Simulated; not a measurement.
**KEuS2 (NaFeO2 type): screened U and J from constrained RPA**

One table from this session's results is given with a row withheld; the runs are named, their logs left out.

Method: DFT without spin or U, then constrained RPA, scalar-relativistic, plane waves, PAW.

1 further run of the same task is left out (set aside as unsound or not needed).

## Starting point

It takes space group R-3m (No. 166, trigonal). The conventional cell has a = 4.118 Å, b = 4.118 Å, c = 21.613 Å, α = 90.00°, β = 90.00°, γ = 120.00°. Around K (site symmetry -3m) lie 6 S at 3.18 Å. Around Eu (site symmetry -3m) lie 6 S at 2.81 Å. S (site symmetry 3m) is surrounded by 3 Eu at 2.81 Å and 3 K at 3.18 Å.

As a file:

```
K Eu S
1.0
     2.05887    1.18869    7.20449
    -2.05887    1.18869    7.20449
     0.00000   -2.37738    7.20449
K Eu S
1 1 2
Cartesian
  0.0000 0.0000 10.8067
  0.0000 0.0000 0.0000
  0.0000 0.0000 5.7089
  0.0000 0.0000 15.9046
```

At PBE, an earlier run found 1.80 GPa for this cell of 26.448 Å³/atom (8×8×8 mesh), a metal on this mesh, spin moments in the atoms' spheres Eu 6.31; S -0.18 μB.

All runs below keep this geometry.

Set-up of the first run:

Contents of input.yaml:

```yaml
crystal:
  lattice:
    - [2.0588731301, 1.1886909559, 7.2044865187]
    - [-2.0588731301, 1.1886909559, 7.2044865187]
    - [0.0, -2.3773819117, 7.2044865187]
  atoms:
    - { symbol: K, position: [0.5, 0.5, 0.5] }
    - { symbol: Eu, position: [0.0, 0.0, 0.0] }
    - { symbol: S, position: [0.2641363419, 0.2641363419, 0.2641363419] }
    - { symbol: S, position: [0.7358636581, 0.7358636581, 0.7358636581] }
basis:
  ecutwfc: 420
  ecutrho_ratio: 4
kpoints:
  mp_grid: { grid: [4, 4, 4] }
hamiltonian:
  xc: pbe
scf:
  occupations: { method: gaussian, width: 0.05 }
  n_extra_bands: 21
output:
  forces: true
  stress: true
  eigenvalues: true
  populations: true
  hubbard: { sites: [{ species: Eu, l: f }] }
  dos: { projected: true, de: 0.02 }
  write_density: true
  write_potential: true
  elf: true
  volumetric_format: npy
```

Launch:

```sh
$ dft run input.yaml --threads 4 --pin off --max-ram 6144MiB --backend cpu --events-out ev --progress --plain --runs-dir out
```

Among the steps run: The state to be screened: PBE, no spin, no U; Constrained RPA on PBE, f model; Constrained RPA on PBE, f and p model; The state to be screened: LDA, no spin, no U; Constrained RPA on LDA, f model; Constrained RPA on LDA, f and p model.

One of the session's tables, all rows but one given; the rest of the session is left out.

It belongs to the step «Bare and screened interactions». 

```
functional    model  bare V (eV)  U (eV)  U′ (eV)
       PBE        f            ?       ?        ?
       PBE  f and p         29.0    8.98     7.62
       LDA        f         27.4    4.36     3.17
       LDA  f and p         28.9    8.86     7.50
```

Q: Estimate the row for PBE, f from the others.

As computed: bare V (eV): 27.4; U (eV): 4.61; U′ (eV): 3.39.

V and U are intra-orbital values; DFT+U takes the shell averages.

Screening cuts the intra-orbital interaction on Eu 4f from 27.4 to 4.61 eV in the f model, while J changes much less, from 0.74 to 0.56 eV.

Wall times with 4 atoms in the input, where recorded: PBE single point, 3.3 s on 4 threads of Arm Neoverse V1; PBE fixed-volume relaxation, 31 s on 4 threads of Arm Neoverse V1; LDA single point (3 runs), 0.9 s to 4 min each on 4 threads of AMD EPYC 9R45 (Zen 5). The times give a sense of scale, and aren't a controlled comparison. The hosts were shared, so the times are rough. The program was a development build.
